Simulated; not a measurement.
**Trial structures of GaAsSe3**

GaAsSe3 was placed in 7 structures, borrowed from other compounds or built from prototypes, and relaxed with PBEsol and then r2SCAN+rVV10, symmetry kept. Energies are static, from a final single point; gaps are the least over its mesh and special points. All cells are spin-unpolarised, without nuclear motion, and some may be hypothetical.

```
                 start   ends in  volume (Å³/atom)  energy, r2SCAN+rVV10 (meV/atom)  gap, r2SCAN+rVV10 (eV)  shaken (PBEsol)
BiSbTe3 type (No. 160)       R3m             22.44                                0                    0.61       not tested
 NaNbO3 type (No. 148)       R-3             22.90                              110                    0.58       not tested
  NaFeF3 type (No. 63)      Cmcm             21.26                              228                   metal       not tested
  KZnF3 type (No. 221)     Pm-3m             25.49                              700                   metal       not tested
 SrTiO3 type (No. 140)    I4/mcm             24.32                              556                   metal       not tested
  KVCl3 type (No. 194)  P6_3/mmc             23.77                              493                   metal       not tested
 NaNbO3 type (No. 161)       R3c             24.37                               77                    0.94       not tested
```
Energies count from the lowest cell; the last column tells what a randomly displaced small cell does when relaxed without symmetry, which tests only the distortions that fit it.

Of the symmetric cells the lowest is the one started from BiSbTe3 type (No. 160), which ends in R3m (No. 160), 77 meV an atom below the next (NaNbO3 type (No. 161)). Other structures, not tried here, could lie lower.

The cells in order of energy (the first three):
- BiSbTe3 type (No. 160): R3m, 22.44 Å³ an atom. As has 6 Se at 2.60–2.81 Å; Ga has 6 Se at 2.50–2.75 Å; Se has 3 Ga at 2.75 Å and 3 As at 2.81 Å; Se has 3 Ga at 2.50 Å; Se has 3 As at 2.60 Å.
- NaNbO3 type (No. 161): R3c, 24.37 Å³ an atom. Ga has 6 Se at 2.49–2.84 Å; As has 3 Se at 2.45 Å; Se has 1 As at 2.45 Å and 2 Ga at 2.49–2.84 Å.
- NaNbO3 type (No. 148): R-3, 22.90 Å³ an atom. Ga has 6 Se at 2.52–2.73 Å; As has 6 Se at 2.59–2.80 Å; Se has 2 Ga at 2.52–2.73 Å and 2 As at 2.59–2.80 Å.

The lowest symmetric cell:
```
CELL_PARAMETERS angstrom
1.87350 1.08167 9.22622
-1.87350 1.08167 9.22622
0.00000 -2.16334 9.22622
ATOMIC_POSITIONS crystal
As 0.60481 0.60481 0.60481
Ga 0.39728 0.39728 0.39728
Se 0.00280 0.00280 0.00280
Se 0.77554 0.77554 0.77554
Se 0.21956 0.21956 0.21956
```

Spin-orbit coupling is left out.

Wall time of the runs with 5 to 10 atoms in the input: r2SCAN+rVV10 single point (7 runs), 15 to 91 s each; PBEsol relaxation (7 runs), 6.6 s to 2.8 min each; r2SCAN+rVV10 relaxation (7 runs), 37 s to 7.8 min each. They ran on 2 to 4 threads of various Arm Neoverse and Intel Xeon processors. Launch command of the longest: `dft run input.yaml --threads 2 --pin off --max-ram 2211MiB --backend cpu --events-out ev --progress --plain --runs-dir out`. The times give a sense of scale, and aren't a controlled comparison. The hosts were shared with other jobs. The program was a development build.
